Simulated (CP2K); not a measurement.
**SnO at PBE/DZVP: moving one setting at a time**

Which settings matter? One reference run, then one change at a time; some changes are unwise on purpose.

Method: PBE/DZVP, atoms fixed, no spin polarisation, in CP2K 2026.2.

## Step 1: The system as given

Symmetry: F-43m, No. 216, cubic system. Conventional cell: a = 5.416 Å, b = 5.416 Å, c = 5.416 Å, α = 90.00°, β = 90.00°, γ = 90.00°. Sn (site symmetry -43m) has 4 O at 2.35 Å as nearest neighbours. O (site symmetry -43m) is surrounded by 4 Sn at 2.35 Å.

Structure file:

```
Sn O
1.0
     3.82999    0.00000    0.00000
     1.91500    3.31687    0.00000
     1.91500    1.10562    3.12718
Sn O
1 1
Direct
  0.00000 0.00000 0.00000
  0.25000 0.25000 0.25000
```

The structure type (zincblende) is imposed and need not be the compound's stable one.

## Step 2: The reference run

A small atomic basis brings errors of its own in gap and pressure, and the grid adds noise to the pressure.

Contents of run.inp:

```
&GLOBAL
 PROJECT run
 RUN_TYPE ENERGY_FORCE
 PRINT_LEVEL LOW
&END GLOBAL
&FORCE_EVAL
 METHOD QS
 STRESS_TENSOR ANALYTICAL
 &DFT
  BASIS_SET_FILE_NAME BASIS_MOLOPT
  POTENTIAL_FILE_NAME GTH_POTENTIALS
  &QS
   EXTRAPOLATION USE_GUESS
  &END QS
  &MGRID
   CUTOFF 500
   REL_CUTOFF 50
  &END MGRID
  &XC
   &XC_FUNCTIONAL PBE
   &END XC_FUNCTIONAL
  &END XC
  &KPOINTS
   SCHEME MONKHORST-PACK 5 5 5
   SYMMETRY F
   FULL_GRID F
  &END KPOINTS
  &SCF
   ADDED_MOS 8
   EPS_SCF 1e-6
   MAX_SCF 80
   &DIAGONALIZATION
   &END DIAGONALIZATION
   &MIXING
    METHOD BROYDEN_MIXING
    ALPHA 0.3
   &END MIXING
   &SMEAR
    METHOD FERMI_DIRAC
    ELECTRONIC_TEMPERATURE [K] 232
   &END SMEAR
   &PRINT
    &ITERATION_INFO
    &END ITERATION_INFO
   &END PRINT
  &END SCF
  &PRINT
   &BAND_STRUCTURE
    FILE_NAME bands.bs
    ADDED_MOS 6
    &KPOINT_SET
     UNITS B_VECTOR
     SPECIAL_POINT 0.00000000 0.00000000 0.00000000
     NPOINTS 0
    &END KPOINT_SET
    &KPOINT_SET
     UNITS B_VECTOR
     SPECIAL_POINT -0.50000000 -0.50000000 0.00000000
     NPOINTS 0
    &END KPOINT_SET
    &KPOINT_SET
     UNITS B_VECTOR
     SPECIAL_POINT -0.37500000 -0.37500000 0.25000000
     NPOINTS 0
    &END KPOINT_SET
    &KPOINT_SET
     UNITS B_VECTOR
     SPECIAL_POINT -0.37500000 0.00000000 0.37500000
     NPOINTS 0
    &END KPOINT_SET
    &KPOINT_SET
     UNITS B_VECTOR
     SPECIAL_POINT 0.00000000 0.00000000 0.50000000
     NPOINTS 0
    &END KPOINT_SET
    &KPOINT_SET
     UNITS B_VECTOR
     SPECIAL_POINT -0.50000000 -0.25000000 0.25000000
     NPOINTS 0
    &END KPOINT_SET
    &KPOINT_SET
     UNITS B_VECTOR
     SPECIAL_POINT -0.50000000 -0.40000000 0.10000000
     NPOINTS 0
    &END KPOINT_SET
   &END BAND_STRUCTURE
  &END PRINT
 &END DFT
 &SUBSYS
  &CELL
   A 3.82999398 0.00000000 0.00000000
   B 1.91499699 3.31687208 0.00000000
   C 1.91499699 1.10562403 3.12717699
  &END CELL
  &COORD
   SCALED
   Sn 0.00000000 -0.00000000 -0.00000000
   O 0.25000000 0.25000000 0.25000000
  &END COORD
  &KIND Sn
   BASIS_SET DZVP-MOLOPT-SR-GTH
   POTENTIAL GTH-PBE
  &END KIND
  &KIND O
   BASIS_SET DZVP-MOLOPT-SR-GTH
   POTENTIAL GTH-PBE
  &END KIND
 &END SUBSYS
 &PRINT
  &STRESS_TENSOR
  &END STRESS_TENSOR
  &FORCES
  &END FORCES
 &END PRINT
&END FORCE_EVAL
```

Command:

```console
$ cp2k.psmp -i run.inp
```

What it wrote, cut to the lines that bear on the results:

```text
[...]
 CP2K| version string:                                       CP2K version 2026.2
[...]
                             - Atoms:                                          2
[...]
                             - Spherical basis functions:                     26
[...]
 Number of electrons:                                                         10
[...]
     1 NoMix/Diag. 0.30E+00    0.4     0.46620317       -19.4783405537 -1.95E+01
[...]
    10 Broy./Diag. 0.30E+00    0.6     0.00000057       -19.5062228376 -1.30E-05
  *** SCF run converged in    10 steps ***
[...]
  Overlap energy of the core charge distribution:               0.00000000023964
  Self energy of the core charge distribution:                -48.98656520855599
  Core Hamiltonian energy:                                     13.30932660708067
  Hartree energy:                                              20.67785332437221
  Exchange-correlation energy:                                 -4.50683755729955
  Electronic entropic energy:                                  -0.00000000347960
  Fermi energy:                                                 0.16799152128243
  Total energy:                                               -19.50622283764251
  Total energy (extrapolated to T->0):                        -19.50622283590271
[...]
 ENERGY| Total FORCE_EVAL ( QS ) energy [hartree]            -19.506219271338562
 FORCES| Atomic forces [hartree/bohr]
 FORCES|   Atom     x               y               z               |f|
 FORCES|      1 -1.45373117E-07 -1.58379911E-07 -1.50130608E-07   2.62215062E-07
 FORCES|      2  3.84868899E-07  2.96661247E-07  2.47930018E-07   5.45528422E-07
 FORCES| Sum     2.39495782E-07  1.38281336E-07  9.77994104E-08
 FORCES| Total atomic force                                       2.93333739E-07
 STRESS| Analytical stress tensor [bar]
 STRESS|                        x                   y                   z
 STRESS|      x        4.40358007695E+04   1.44629766003E+01   1.02268679922E+01
 STRESS|      y        1.44629766003E+01   4.40190913107E+04   5.67282697731E+00
 STRESS|      z        1.02268679922E+01   5.67282697731E+00   4.40148038765E+04
 STRESS| 1/3 Trace                                             4.40232319856E+04
 STRESS| Determinant                                           8.53189819843E+13
[...]
```

Wall time 7.1 s (2 threads of Arm Neoverse V2, shared host); peak memory 0.25 GiB.

No gap; pressure 4.4 GPa.

## Step 3: Change: CUTOFF = 280

run.inp: that of step 2 with these lines changed.

```diff
@@ -15,3 +15,3 @@
   &MGRID
-   CUTOFF 500
+   CUTOFF 280
    REL_CUTOFF 50
```

Command:

```console
$ cp2k.psmp -i run.inp
```

What it wrote, cut to the lines that bear on the results:

```text
[...]
 CP2K| version string:                                       CP2K version 2026.2
[...]
                             - Atoms:                                          2
[...]
                             - Spherical basis functions:                     26
[...]
 Number of electrons:                                                         10
[...]
     1 NoMix/Diag. 0.30E+00    0.4     0.46679243       -19.4786686433 -1.95E+01
[...]
    10 Broy./Diag. 0.30E+00    0.6     0.00000057       -19.5065800088 -1.30E-05
  *** SCF run converged in    10 steps ***
[...]
  Overlap energy of the core charge distribution:               0.00000000023964
  Self energy of the core charge distribution:                -48.98656520855599
  Core Hamiltonian energy:                                     13.31037776380101
  Hartree energy:                                              20.67694928828604
  Exchange-correlation energy:                                 -4.50734184907278
  Electronic entropic energy:                                  -0.00000000348491
  Fermi energy:                                                 0.16799638634167
  Total energy:                                               -19.50658000878689
  Total energy (extrapolated to T->0):                        -19.50658000704444
[...]
 ENERGY| Total FORCE_EVAL ( QS ) energy [hartree]            -19.506576551815513
 FORCES| Atomic forces [hartree/bohr]
 FORCES|   Atom     x               y               z               |f|
 FORCES|      1 -1.62139868E-05 -9.43558755E-06 -6.71009946E-06   1.99235819E-05
 FORCES|      2 -1.62466831E-05 -9.30581384E-06 -6.54248770E-06   1.98332304E-05
 FORCES| Sum    -3.24606699E-05 -1.87414014E-05 -1.32525872E-05
 FORCES| Total atomic force                                       3.97563364E-05
 STRESS| Analytical stress tensor [bar]
 STRESS|                        x                   y                   z
 STRESS|      x        4.49037238003E+04   2.03911582935E+02   1.44187257346E+02
 STRESS|      y        2.03911582935E+02   4.46682579328E+04   8.30147653768E+01
 STRESS|      z        1.44187257346E+02   8.30147653768E+01   4.46092814892E+04
 STRESS| 1/3 Trace                                             4.47270877408E+04
 STRESS| Determinant                                           8.94729202819E+13
[...]
```

Run time: 7.8 s. Hardware: 2 threads of Arm Neoverse V2, shared host; peak memory 0.2 GiB.

Neither run has a gap; the energy moves by -4.9 meV/atom.

## Step 4: Change: KPOINTS = 4x4x4

run.inp: that of step 3 with these lines changed.

```diff
@@ -15,3 +15,3 @@
   &MGRID
-   CUTOFF 280
+   CUTOFF 500
    REL_CUTOFF 50
@@ -23,3 +23,3 @@
   &KPOINTS
-   SCHEME MONKHORST-PACK 5 5 5
+   SCHEME MONKHORST-PACK 4 4 4
    SYMMETRY F
```

Command:

```console
$ cp2k.psmp -i run.inp
```

What it wrote, cut to the lines that bear on the results:

```text
[...]
 CP2K| version string:                                       CP2K version 2026.2
[...]
                             - Atoms:                                          2
[...]
                             - Spherical basis functions:                     26
[...]
 Number of electrons:                                                         10
[...]
     1 NoMix/Diag. 0.30E+00    0.3     0.46632717       -19.4783405537 -1.95E+01
[...]
    12 Broy./Diag. 0.30E+00    0.5     0.00000009       -19.5063179753 -2.86E-06
  *** SCF run converged in    12 steps ***
[...]
  Overlap energy of the core charge distribution:               0.00000000023964
  Self energy of the core charge distribution:                -48.98656520855599
  Core Hamiltonian energy:                                     13.30841864064830
  Hartree energy:                                              20.67868721051797
  Exchange-correlation energy:                                 -4.50685857147837
  Electronic entropic energy:                                  -0.00000004667862
  Fermi energy:                                                 0.16817983144411
  Total energy:                                               -19.50631797530720
  Total energy (extrapolated to T->0):                        -19.50631795196789
[...]
 ENERGY| Total FORCE_EVAL ( QS ) energy [hartree]            -19.506318647861555
 FORCES| Atomic forces [hartree/bohr]
 FORCES|   Atom     x               y               z               |f|
 FORCES|      1 -2.43953017E-04 -1.40912489E-04 -9.96881466E-05   2.98842986E-04
 FORCES|      2  2.44293970E-04  1.41109361E-04  9.98273743E-05   2.99260589E-04
 FORCES| Sum     3.40953345E-07  1.96871660E-07  1.39227709E-07
 FORCES| Total atomic force                                       4.17602669E-07
 STRESS| Analytical stress tensor [bar]
 STRESS|                        x                   y                   z
 STRESS|      x        4.42047037083E+04   1.88343638658E+03   1.33178365989E+03
 STRESS|      y        1.88343638658E+03   4.20298406036E+04   7.68690542216E+02
 STRESS|      z        1.33178365989E+03   7.68690542216E+02   4.14860623012E+04
 STRESS| 1/3 Trace                                             4.25735355377E+04
 STRESS| Determinant                                           7.68336712880E+13
[...]
```

Run time: 7.4 s. Hardware: 2 threads of Arm Neoverse V2, shared host; peak memory 0.25 GiB.

Neither run has a gap; the energy moves by -1.4 meV/atom.

## Step 5: Change: REL_CUTOFF = 30

run.inp: that of step 4 with these lines changed.

```diff
@@ -16,3 +16,3 @@
    CUTOFF 500
-   REL_CUTOFF 50
+   REL_CUTOFF 30
   &END MGRID
@@ -23,3 +23,3 @@
   &KPOINTS
-   SCHEME MONKHORST-PACK 4 4 4
+   SCHEME MONKHORST-PACK 5 5 5
    SYMMETRY F
```

Command:

```console
$ cp2k.psmp -i run.inp
```

What it wrote, cut to the lines that bear on the results:

```text
[...]
 CP2K| version string:                                       CP2K version 2026.2
[...]
                             - Atoms:                                          2
[...]
                             - Spherical basis functions:                     26
[...]
 Number of electrons:                                                         10
[...]
     1 NoMix/Diag. 0.30E+00    0.3     0.46617162       -19.4783411140 -1.95E+01
[...]
    10 Broy./Diag. 0.30E+00    0.5     0.00000057       -19.5062539873 -1.29E-05
  *** SCF run converged in    10 steps ***
[...]
  Overlap energy of the core charge distribution:               0.00000000023964
  Self energy of the core charge distribution:                -48.98656520855599
  Core Hamiltonian energy:                                     13.30937382773460
  Hartree energy:                                              20.67773864064508
  Exchange-correlation energy:                                 -4.50680124391928
  Electronic entropic energy:                                  -0.00000000347757
  Fermi energy:                                                 0.16799085903879
  Total energy:                                               -19.50625398733341
  Total energy (extrapolated to T->0):                        -19.50625398559463
[...]
 ENERGY| Total FORCE_EVAL ( QS ) energy [hartree]            -19.506250410678081
 FORCES| Atomic forces [hartree/bohr]
 FORCES|   Atom     x               y               z               |f|
 FORCES|      1 -1.31607688E-05 -7.67283205E-06 -5.46364580E-06   1.61842397E-05
 FORCES|      2  3.81092753E-05  2.20768347E-05  1.56488376E-05   4.67395936E-05
 FORCES| Sum     2.49485065E-05  1.44040026E-05  1.01851918E-05
 FORCES| Total atomic force                                       3.05555461E-05
 STRESS| Analytical stress tensor [bar]
 STRESS|                        x                   y                   z
 STRESS|      x        4.44118518194E+04   1.60651539902E+02   1.13597797927E+02
 STRESS|      y        1.60651539902E+02   4.42263377980E+04   6.53535706215E+01
 STRESS|      z        1.13597797927E+02   6.53535706215E+01   4.41798497106E+04
 STRESS| 1/3 Trace                                             4.42726797760E+04
 STRESS| Determinant                                           8.67749944688E+13
[...]
```

It took 6.2 s on 2 threads of Arm Neoverse V2, shared host; peak memory 0.25 GiB.

Neither run has a gap; the energy moves by -0.4 meV/atom.

(Part 1 of 2 ends here.)
